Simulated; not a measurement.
Structure optimisation: chromium, simple cubic

Level of theory: DFT, revPBE, plane waves (420 eV) with PAW, scalar-relativistic. The PAW files were generated under PBE, with cores re-solved for the functional.

k-point mesh 13×13×13, Fermi-Dirac smearing 0.1 eV, no spin polarisation. Cell and atoms relax.

Starting structure:

```yaml
crystal:
  lattice:
    - [2.3484326893, 0.0, 0.0]
    - [0.0, 2.3484326893, 0.0]
    - [0.0, 0.0, 2.3484326893]
  atoms:
    - { symbol: Cr, position: [0.0, 0.0, 0.0] }
hamiltonian:
  xc: revpbe
  pseudopotentials:
    kind: paw
    paw:
      Cr: "pseudopotentials/Cr.paw"
basis:
  ecutwfc: 420
  fft_grid_basis: typed
kpoints:
  mp_grid: { grid: [13, 13, 13], shift: [0, 0, 0] }
magnetization:
  spin_polarized: false
scf:
  occupations: { method: fermi_dirac, width: 0.1 }
relax:
  max_steps: 60
  f_tol: 0.01
  cell: {}
output:
  write_density: true
  write_potential: true
  elf: true
  volumetric_format: npy
```

The pressure at the start is 0.9 GPa. By how much does the volume change?

From 12.95 to 13.02 Å³ per atom, 0.5 %. The final cell has a = 2.352 Å.

How much energy does the relaxation gain?

0.2 meV per atom.

Path of the relaxation (the plane waves are chosen anew near the end, which can shift the energy a little):

```json
{"step": "0", "E − E(final) (meV/atom)": "0.18", "V (Å³/atom)": "12.952", "P (GPa)": "0.89", "max force (eV/Å)": "0.000"}
{"step": "1", "E − E(final) (meV/atom)": "0.05", "V (Å³/atom)": "12.994", "P (GPa)": "0.31", "max force (eV/Å)": "0.000"}
{"step": "2", "E − E(final) (meV/atom)": "0.04", "V (Å³/atom)": "13.016", "P (GPa)": "0.00", "max force (eV/Å)": "0.000"}
{"step": "3", "E − E(final) (meV/atom)": "0.00", "V (Å³/atom)": "13.016", "P (GPa)": "0.00", "max force (eV/Å)": "0.000"}
```

Spin polarisation is off here; a magnetic state may lie lower.

Run time: the revPBE relaxation behind this needed 1.6 s on 2 threads (processor not recorded). The program was a development build.
